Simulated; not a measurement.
Cd2HgSe3: stable or not

The structure comes from a generated guess, relaxed at this level; another structure or a mixture of phases may lie lower.

Computed with an electronic-structure code, DFT PBE, scalar-relativistic, plane waves, PAW. The final run on the 6-atom cell used 420 eV, a Γ-centred 8×8×4 mesh, 0.02 eV smearing and no spin polarisation.

```yaml
crystal:
  lattice:
    - [3.80657, -2.14400, 0.00000]
    - [3.80657, 2.14400, 0.00000]
    - [-1.00780, 0.00000, 9.99830]
  atoms:
    - { symbol: Cd, position: [0.40896, 0.00308, 0.33588] }
    - { symbol: Cd, position: [0.99692, 0.59104, 0.66412] }
    - { symbol: Hg, position: [0.68639, 0.31361, 0.00000] }
    - { symbol: Se, position: [0.45411, 0.03197, 0.82134] }
    - { symbol: Se, position: [0.48558, 0.51442, 0.50000] }
    - { symbol: Se, position: [0.96803, 0.54589, 0.17866] }
```

The zero of energy is the elements' standard structures at the same level; no fitted shifts are applied. The references include crystalline Hg.

Question: These tests were run: energy against the elements; random kick, then relaxation without symmetry; phonons on a 2×2×1 q mesh. What do they show?

Answer:

| test | result |
| --- | --- |
| energy against the elements | −0.420 eV/atom |
| random kick, then relaxation without symmetry | returns |
| phonons on a 2×2×1 q mesh | no imaginary mode on the mesh, but the interpolation dips to 17i cm⁻¹ between its points |

It fails none of these tests outright. Whether a mixture of other phases lies lower isn't tested here. Undecided within the accuracy: phonons on a 2×2×1 q mesh.

Spin–orbit coupling, which can matter for Hg, is left out. The reference form of Se is held partly by dispersion forces, which this level lacks. The kick test ran on a coarse mesh. The run for the phonons used an 8×8×4 k mesh.

Wall time of the runs, where recorded: PBE single point (6 atoms), 3.5 s; PBE cell relaxation (6 atoms), 23 s; PBE phonon run, 20 min. They ran on 4 threads of Intel Xeon 6975P-C (Granite Rapids). Launch command: `dft run input.yaml --threads 4 --pin off --max-ram 8192MiB --backend cpu --events-out ev --progress --plain --runs-dir out`. Each time covers all that its run computed. The hosts were shared, and the program was a development build.
